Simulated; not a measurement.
# RbClO4: relaxed-ion elastic tensor

The calculation used DFT PBE, scalar-relativistic, plane waves, PAW. Plane waves to 420 eV; Γ-centred k mesh 6×6×6; fixed occupations. No spin polarisation.

The cell, relaxed at this level:
```
CELL_PARAMETERS angstrom
-2.88693 2.88693 3.72821
2.88693 -2.88693 3.72821
2.88693 2.88693 -3.72821
ATOMIC_POSITIONS crystal
Rb 0.50000 0.50000 0.00000
Cl 0.00000 0.00000 0.00000
O 0.73936 0.73936 0.70798
O 0.26064 0.96862 0.00000
O 0.03138 0.03138 0.29202
O 0.96862 0.26064 0.00000
```

It was reached by relaxing an invented guess, and it needn't be the stable form of this composition.

Question: Give the relaxed-ion elastic constants (GPa, Voigt order xx yy zz yz xz xy, on the Cartesian axes of the cell above).

Answer:
```
16.3 13.1  4.9  0.0  0.0  0.0
13.1 16.3  4.9  0.0  0.0  0.0
 4.8  4.8 29.4  0.0  0.0  0.0
 0.0  0.0  0.0  3.2  0.0  0.0
 0.0  0.0  0.0  0.0  3.2  0.0
 0.0  0.0  0.0  0.0  0.0 11.0
```

Question: Is the crystal stable against homogeneous strain?

Answer: Yes: the least eigenvalue of the tensor is 3.2 GPa.

Question: And the moduli of a polycrystal (Hill averages)?

Answer: B = 12 GPa, G = 5 GPa, E = 13 GPa, ν = 0.32.

Time and hardware: the PBE elastic-constant run behind this (6 atoms in its input) took 12 min on one thread of Intel Xeon 6975P-C (Granite Rapids), with a peak memory of 0.6 GiB. The command was `dft run input.yaml --threads 1 --pin off --max-ram 2560MiB --backend cpu --events-out ev --progress --plain --runs-dir out`. The host was shared, and the program was a development build.
